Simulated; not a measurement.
**From the elastic tensor of TiGa to moduli and sound speeds**

Theory: DFT PBE, scalar-relativistic, plane waves, PAW. Settings: 420 eV plane-wave cutoff, Γ-centred 20×20×14 mesh, Fermi-Dirac smearing of 0.15 eV. No spin polarisation.

Space group P4/mmm (No. 123), tetragonal, a = 2.821 Å, c = 3.969 Å. Ti is surrounded by 8 Ga at 2.81 Å and 4 Ti at 2.82 Å; Ga has 8 Ti at 2.81 Å and 4 Ga at 2.82 Å.

It comes from a database structure that was distorted and then relaxed. In a metal, frequencies and elastic constants depend on the k mesh and the smearing, soft modes and shear constants most. It needn't be the stable form of this composition.

Relaxed-ion constants (GPa, on the Cartesian axes of the calculation):
C11 = 190.7, C12 = 61.7, C13 = 86.7, C22 = 190.7, C23 = 86.7, C33 = 178.6, C44 = 101.2, C55 = 101.2, C66 = 45.3 GPa; the others vanish.

Density 6.181 g/cm³; 2 atoms in 31.59 Å³.

With S = C⁻¹: B_V = (C11+C22+C33+2(C12+C13+C23))/9, G_V = (C11+C22+C33−C12−C13−C23+3(C44+C55+C66))/15, 1/B_R = S11+S22+S33+2(S12+S13+S23), 15/G_R = 4(S11+S22+S33−S12−S13−S23)+3(S44+S55+S66); Hill is their mean. Then v_l = √((B+4G/3)/ρ), v_t = √(G/ρ), v_m = [(2/v_t³+1/v_l³)/3]^(−1/3) and Θ = (ħ/k_B)·v_m·(6π²n/V)^(1/3) for n atoms in the volume V; E = 9BG/(3B+G), ν = (3B−2G)/(2(3B+G)) and A^U = 5G_V/G_R + B_V/B_R − 6.

- Bulk modulus, Voigt / Reuss / Hill: 114.5 / 114.3 / 114.4 GPa
- Shear modulus, Voigt / Reuss / Hill: 71.2 / 62.3 / 66.8 GPa
- Young's modulus: 168 GPa
- Poisson ratio: 0.256
- Pugh ratio B/G: 1.71 (under 1.75, the rule of thumb for brittle)
- Universal anisotropy index: 0.71
- Longitudinal and transverse sound speeds: 5737 and 3287 m/s
- Debye temperature from the mean sound speed: 433 K

Time and hardware: the PBE elastic-constant run behind this (2 atoms in its input) took 7.3 min of wall time on one thread of Arm Neoverse V2, with a peak memory of 1 GiB. Command: `dft run input.yaml --threads 1 --pin off --max-ram 2560MiB --backend cpu --events-out ev --progress --plain --runs-dir out`. The host was shared, so the time is rough. The program was a development build.
